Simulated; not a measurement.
# GaP: a single-point run

Wanted: a converged single-point run for GaP, and a check of what comes out. The structure is shown as the input types it. The cell is built on a prototype (rocksalt) and needn't be the phase found in nature.

Method: density functional or hybrid calculation with the settings of its input, plane waves (as first typed).

6 further runs of the same task are left out: 1 for a known fault of the program, 5 that didn't finish.

## (1) Starting point

The structure is cubic, space group Fm-3m (No. 225). Conventional cell: a = 5.117 Å, b = 5.117 Å, c = 5.117 Å, α = 90.00°, β = 90.00°, γ = 90.00°. Ga (site symmetry m-3m) is surrounded by 6 P at 2.56 Å. P (site symmetry m-3m) is surrounded by 6 Ga at 2.56 Å.

Structure file:

```cif
data_structure
_symmetry_space_group_name_H-M 'P 1'
_symmetry_Int_Tables_number 1
_cell_length_a 3.6183
_cell_length_b 3.6183
_cell_length_c 3.6183
_cell_angle_alpha 60.000
_cell_angle_beta 60.000
_cell_angle_gamma 60.000
_cell_volume 33.50
loop_
_atom_site_label
_atom_site_type_symbol
_atom_site_fract_x
_atom_site_fract_y
_atom_site_fract_z
_atom_site_occupancy
Ga1 Ga 0.00000 0.00000 0.00000 1
P1 P 0.50000 0.50000 0.50000 1
```

## (2) The calculation

Input file input.yaml:

```yaml
crystal:
  lattice:
    - [0.0, 2.5585352627, 2.5585352627]
    - [2.5585352627, 0.0, 2.5585352627]
    - [2.5585352627, 2.5585352627, 0.0]
  atoms:
    - { symbol: Ga, position: [0.0, 0.0, 0.0] }
    - { symbol: P, position: [0.5, 0.5, 0.5] }
kpoints:
  mp_grid: { grid: [6, 6, 6] }
hamiltonian:
  xc: r2scan
scf:
  occupations: { method: methfessel_paxton, width: 1.5 }
  n_extra_bands: 4
output:
  forces: true
  stress: true
  eigenvalues: true
```

On the command line:

```console
dft run input.yaml --threads 4 --pin off --max-ram 3686MiB --backend cpu --events-out ev --progress --plain --runs-dir out
```

What happens when this is run?

The run converged and reported no error. That alone doesn't make the input a sound one.

In the input, scf.occupations.method is methfessel_paxton; scf.occupations.width is 1.5. Occupations are smeared over electronvolts, wider than many features of the bands.

Run again and compare: set scf.occupations.method to fermi_dirac and scf.occupations.width to 0.02.

Run times: of two timed runs behind this (inputs of 2 atoms), the shorter needed 1.8 s of wall time and the longer 1.9 s, on 4 threads (processor not recorded). For example: r2SCAN single point, 1.9 s. The program was a development build.
